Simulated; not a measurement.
Level of theory: DFT PBE, scalar-relativistic, plane waves, PAW. Settings: cutoff 420 eV, Γ-centred meshes spaced at most about 0.3 Å⁻¹, and about 0.25 Å⁻¹ or finer for metals (2π included), Gaussian smearing. No spin polarisation in the final relaxations.

Temperature and zero-point effects are left out. All come from trial cells, and lower structures may exist.

Question: Order these relaxed structures of CuSn5 by energy, lowest first, with the energy over the lowest of them.
A.

```xyz
6
Lattice="3.4704 0.0000 0.0000 -1.7352 3.0054 0.0000 0.0000 0.0000 14.5880" Properties=species:S:1:pos:R:3 pbc="T T T"
Cu    1.7352    1.0018    0.0000
Sn    0.0000    2.0036   12.7016
Sn    0.0000    2.0036    1.8864
Sn    0.0000    2.0036    7.2940
Sn    1.7352    1.0018    4.5966
Sn    1.7352    1.0018    9.9914
```

B.

```xyz
6
Lattice="3.4992 0.0000 0.0000 -1.7496 3.0304 0.0000 0.0000 0.0000 14.3726" Properties=species:S:1:pos:R:3 pbc="T T T"
Cu    0.0000    0.0000    7.1863
Sn    1.7496    1.0101    9.0245
Sn    0.0000    2.0203    5.3481
Sn    1.7496    1.0101    2.7003
Sn    0.0000    0.0000    0.0000
Sn    0.0000    2.0203   11.6723
```

Answer: B (0 meV/atom), A (15 meV/atom). Forms: B P-3m1; A Cu and Sn ordered on hcp sites, P-6m2. Counting all near atoms (those within 1.25 times the shortest distance at each site; a plus sign parts nearer from farther groups; a slash parts the counts of unlike sites): B has Cu 6, Sn 3+3/12; A has Cu 6, Sn 3+3/12. Even the lowest lies +0.10 eV/atom against the elements.

Cells relaxed within their symmetry can be saddle points. Some candidate types were left out of the draw beforehand, so a known form may be missing.

Time and hardware: of two of the runs behind this (PBE cell relaxation; inputs of 6 atoms), the shorter took 5.1 min of wall time and the longer 13 min, on one thread of Arm Neoverse V2. Launch command: `dft run input.yaml --threads 1 --pin off --max-ram 2560MiB --backend cpu --events-out ev --progress --plain --runs-dir out`. The hosts were shared, and the program was a development build.
